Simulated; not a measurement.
# What a trial cell of K3Os relaxes into

Computed with an electronic-structure code, DFT PBE, scalar-relativistic, plane waves, PAW. Cutoff 420 eV, Γ-centred k mesh, Gaussian smearing, no spin polarisation in the final step.

The start puts K3Os on the A15 structure type (Pm-3n, No. 223), with Os in place of Si, K in place of Cr, at a guessed volume.

```yaml
crystal:
  lattice:
    - [6.34511, 0.00000, 0.00000]
    - [0.00000, 6.34511, 0.00000]
    - [0.00000, 0.00000, 6.34511]
  atoms:
    - { symbol: K, position: [0.00000, 0.50000, 0.25000] }
    - { symbol: K, position: [0.00000, 0.50000, 0.75000] }
    - { symbol: K, position: [0.25000, 0.00000, 0.50000] }
    - { symbol: K, position: [0.75000, 0.00000, 0.50000] }
    - { symbol: K, position: [0.50000, 0.75000, 0.00000] }
    - { symbol: K, position: [0.50000, 0.25000, 0.00000] }
    - { symbol: Os, position: [0.00000, 0.00000, 0.00000] }
    - { symbol: Os, position: [0.50000, 0.50000, 0.50000] }
```

Cell and atoms relax at zero pressure; the relaxation can't lower the symmetry of the start.

The zero of energy is the elements' standard structures at the same level; no fitted shifts are applied.

Q: Describe the relaxed structure.

A: It keeps Pm-3n (No. 223). The result has the A15 structure. Conventional cell: a = 6.508 Å. K is coordinated by 2 K at 3.25 Å, 4 Os at 3.64 Å and 8 K at 3.99 Å; around Os lie 12 K at 3.64 Å.

```cif
data_structure
_symmetry_space_group_name_H-M 'Pm-3n'
_symmetry_Int_Tables_number 223
_cell_length_a 6.5077
_cell_length_b 6.5077
_cell_length_c 6.5077
_cell_angle_alpha 90.000
_cell_angle_beta 90.000
_cell_angle_gamma 90.000
_cell_volume 275.61
loop_
_atom_site_label
_atom_site_type_symbol
_atom_site_symmetry_multiplicity
_atom_site_Wyckoff_symbol
_atom_site_fract_x
_atom_site_fract_y
_atom_site_fract_z
_atom_site_occupancy
K1 K 6 c 0.00000 0.50000 0.25000 1
Os1 Os 2 a 0.00000 0.00000 0.00000 1
```

Q: What are its volume, energy, density and gap?

A: The volume per atom is 34.45 Å³, the density is 3.71 g/cm³ and the energy over the elements is 1.44 eV/atom. The gap on the 6×6×6 mesh is 0 eV (a metal).

The final run used a 6×6×6 mesh on its 8-atom cell and 0.10 eV smearing. The k mesh leaves about 4 meV/atom of noise in metals. Spin–orbit coupling is left out. Symmetry constrained the relaxation, so the result can be a saddle point. The steps took of the order of 60 core-seconds in all.

Cost: 3 runs of about 1 core-minutes in all, on Intel Xeon 6975P-C (Granite Rapids) (shared hosts).